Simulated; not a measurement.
**Is this PdRh stable against decomposition?**

Computed with DFT PBE, scalar-relativistic, plane waves, PAW. All cells share a 420 eV cutoff and Γ-centred k meshes spaced at most about 0.3 Å⁻¹ (about 0.25 or finer for metals, 2π included). No spin polarisation.

Formation energies are uncorrected and refer to the elements' standard structures at the same level.

These are static total energies at zero pressure.

The competitors are the elements and 2 reference phases of this chemical system (from databases or known types: Pd3Rh, PdRh), relaxed at the same level; other known phases may be missing.

The candidate was reached from: SnO type (P4/nmm), changed on relaxing.

Space group P4/mmm (No. 123). a = 2.756 Å, b = 2.756 Å, c = 3.862 Å, α = 90.00°, β = 90.00°, γ = 90.00°
| atom | site | symmetry | x | y | z |
| --- | --- | --- | --- | --- | --- |
| Pd | 1a | 4/mmm | 0.0000 | 0.0000 | 0.0000 |
| Rh | 1d | 4/mmm | 0.5000 | 0.5000 | 0.5000 |

Task: Into what would it decompose?

Result: Its formation energy is 0.107 eV/atom. The lowest competing mixture at this composition is this:

```tsv
phase	space group	source	share of atoms	ΔE_f (eV/atom)
Pd	-	element	0.5000	-0.0003
Rh	-	element	0.5000	-0.0007
```

The lowest database cells of Pd (-0.0003) and Rh (-0.0007) lie slightly below the reference, hence the non-zero entries.

The mixture lies at -0.001 eV/atom, and the candidate lies 108 meV/atom above it. The candidate matches no cell in the subsets of the Crystallography Open Database and the Materials Project at hand. It is metastable at best. Whether it is a true minimum wasn't tested by phonons. It has the CuAu (L1_0) type.
